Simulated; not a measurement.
The calculation used DFT PBE, scalar-relativistic, plane waves, PAW. All cells share a 420 eV cutoff and Γ-centred k meshes spaced at most about 0.3 Å⁻¹ (about 0.25 or finer for metals, 2π included). No spin polarisation in the final relaxations.

Each of these unrelaxed guesses is relaxed in cell and atoms within its symmetry. A guess keeps its type if space group and coordination stay and the shape of the cell changes little (axis ratios within about 15 %, angles within 6°); the volume may change.

1. TiAs

```cif
data_structure
_symmetry_space_group_name_H-M 'Cmmm'
_symmetry_Int_Tables_number 65
_cell_length_a 8.7834
_cell_length_b 8.7834
_cell_length_c 4.0370
_cell_angle_alpha 90.000
_cell_angle_beta 90.000
_cell_angle_gamma 90.000
_cell_volume 311.44
loop_
_atom_site_label
_atom_site_type_symbol
_atom_site_symmetry_multiplicity
_atom_site_Wyckoff_symbol
_atom_site_fract_x
_atom_site_fract_y
_atom_site_fract_z
_atom_site_occupancy
Ti1 Ti 2 a 0.00000 0.00000 0.00000 1
Ti2 Ti 2 c 0.00000 0.50000 0.50000 1
As1 As 4 g 0.19500 0.50000 0.00000 1
```

2. NbC

```cif
data_structure
_symmetry_space_group_name_H-M 'F-43m'
_symmetry_Int_Tables_number 216
_cell_length_a 4.6005
_cell_length_b 4.6005
_cell_length_c 4.6005
_cell_angle_alpha 90.000
_cell_angle_beta 90.000
_cell_angle_gamma 90.000
_cell_volume 97.37
loop_
_atom_site_label
_atom_site_type_symbol
_atom_site_symmetry_multiplicity
_atom_site_Wyckoff_symbol
_atom_site_fract_x
_atom_site_fract_y
_atom_site_fract_z
_atom_site_occupancy
Nb1 Nb 4 a 0.00000 0.00000 0.00000 1
C1 C 4 d 0.25000 0.25000 0.75000 1
```

Q: Which guesses survive the relaxation?

A: Guess 2 keeps its type.

```csv
guess,kept,start group,end group,V start (Å³/atom),V end,"b/a and c/a, end over start",nearest neighbours start,nearest neighbours end
1,no,Cmmm,Cmmm,38.9,19.1,"1.85, 1.44","As 3, Ti 2/4","As 5, Ti 4/10"
2,yes,F-43m,F-43m,12.2,14.2,"1.00, 1.00","C 4, Nb 4","C 4, Nb 4"
```

Neighbours count within 15 % of an atom's shortest distance; end groups are read at 0.02 Å (0.05 Å in metals).

A magnetic state wasn't ruled out in cells without spin, among them NbC F-43m. Cells relaxed within their symmetry can be saddle points.

In counts of neighbours, a slash parts the counts of unlike sites.

Run times: of two of the runs behind this (PBE cell relaxation; inputs of 2 to 4 atoms), the shorter took 31 s of wall time and the longer 3.4 min, on one thread of Arm Neoverse V1. Launch command: `dft run input.yaml --threads 1 --pin off --max-ram 2048MiB --backend cpu --events-out ev --progress --plain --runs-dir out`. The hosts were shared, so the times are rough. The program was a development build.
